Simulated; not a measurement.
The calculation used DFT PBE, scalar-relativistic, plane waves, PAW. Cutoff 420 eV, Γ-centred meshes of about 0.25 Å⁻¹ or finer for metals and 0.3 Å⁻¹ for insulators (2π included), Gaussian smearing. Collinear spin where magnetic atoms keep a moment.

All energies are static (0 K, no zero-point motion).

Two forms of CsLiCr2Te2S3 were relaxed alike.

A. (ferromagnetic moments up to 2.0 μB)

Space group Cm (No. 8). a = 6.843 Å, b = 10.361 Å, c = 7.978 Å, α = 90.00°, β = 111.22°, γ = 90.00°
| atom | site | symmetry | x | y | z |
| --- | --- | --- | --- | --- | --- |
| Cs | 2a | m | 0.0937 | 0.0000 | 0.0085 |
| Li | 2a | m | 0.5888 | 0.0000 | 0.5534 |
| Cr | 4b | 1 | 0.2620 | 0.2055 | 0.5579 |
| Te | 4b | 1 | 0.7192 | 0.1544 | 0.2904 |
| S | 4b | 1 | 0.6042 | 0.7927 | 0.7335 |
| S | 2a | m | 0.2140 | 0.0000 | 0.4837 |

B. (ferromagnetic moments up to 2.1 μB)

Space group R32:H (No. 155). a = 6.639 Å, b = 6.639 Å, c = 20.639 Å, α = 90.00°, β = 90.00°, γ = 120.00°
| atom | site | symmetry | x | y | z |
| --- | --- | --- | --- | --- | --- |
| Cs | 3a | 32 | 0.0000 | 0.0000 | 0.0000 |
| Li | 3b | 32 | 0.6667 | 0.3333 | 0.8333 |
| Cr | 6c | 3. | 0.0000 | 0.0000 | 0.7985 |
| Te | 6c | 3. | 0.0000 | 0.0000 | 0.6799 |
| S | 9e | .2 | 0.3029 | 0.3333 | 0.8333 |

Question: Which form is favoured at zero pressure, and by what margin per atom?

Answer: A is lower, by 10 meV/atom. A has space group Cm (No. 8), 29.3 Å³/atom and no gap on its mesh; B has space group R32 (No. 155), 29.2 Å³/atom and no gap. Counting S or Te atoms around Cr, Cs and Li (for each partner element, those within 1.25 times its shortest distance or 1.15 times the sum of covalent radii, where it is the nearest in units of that sum or under 1.3; a plus sign parts groups by distance over the sum of covalent radii), A has Cs 11, Li 5, Cr 4 and B has Cs 6+6, Li 3, Cr 4. In A, Cs is surrounded by 5 S at 3.58–3.92 Å, 1 Li at 4.01 Å and 6 Te at 4.15–4.36 Å; Li is surrounded by 1 S at 2.42 Å, 2 S at 2.56 Å, 2 Te at 3.02 Å, 4 Cr at 3.10–3.27 Å and 1 Cs at 4.01 Å; around Cr lie 3 S at 2.20–2.25 Å and 1 Te at 2.51 Å; around Te lie 1 Cr at 2.51 Å, 1 Li at 3.02 Å, 1 Te at 3.20 Å, 1 S at 3.55 Å, 1 Cr at 3.59 Å, 3 S at 3.84–3.93 Å, 2 Te at 3.95 Å, 3 Cs at 4.15–4.36 Å and 1 S at 4.26 Å; around S on a site of symmetry 1 lie 2 Cr at 2.24–2.25 Å, 1 Li at 2.56 Å, 3 S at 3.44–3.53 Å, 2 Cs at 3.76–3.92 Å, 2 Te at 3.84–3.93 Å and 1 S at 3.85 Å; 1 more site not described. In B, Cs is surrounded by 6 Te at 3.84 Å, 6 S at 4.04 Å and 2 Cr at 4.16 Å; Li is surrounded by 3 S at 2.41 Å; Cr is surrounded by 3 S at 2.24 Å, 1 Te at 2.45 Å, 3 Li at 3.90 Å, 3 Cr at 4.09 Å and 1 Cs at 4.16 Å; Te is surrounded by 1 Cr at 2.45 Å, 1 Li at 3.71 Å, 3 S at 3.81 Å and 3 Cs at 3.84 Å; around S lie 2 Cr at 2.24 Å, 1 Li at 2.41 Å, 4 S at 3.67 Å, 2 Te at 3.81 Å and 2 Cs at 4.04 Å. Both come from trial cells of a structure search.

The k mesh leaves some 4 meV/atom of noise in the energy of each metallic cell. Spin–orbit coupling, which can matter for Te, is left out. No Hubbard U is applied to the 3d shell of Cr. The magnetic state reached may not be the lowest. Cells relaxed within their symmetry can be saddle points. Some candidate types were left out of the draw beforehand, so a known form may be missing.

Time and hardware: of two of the runs behind this (PBE cell relaxation; inputs of 9 atoms), the shorter needed 4.3 min of wall time and the longer 16 min, on one thread of AMD EPYC 7R43 (Zen 3). Launch command: `dft run input.yaml --threads 1 --pin off --max-ram 2560MiB --backend cpu --events-out ev --progress --plain --runs-dir out`. The hosts were shared with other jobs. The program was a development build.
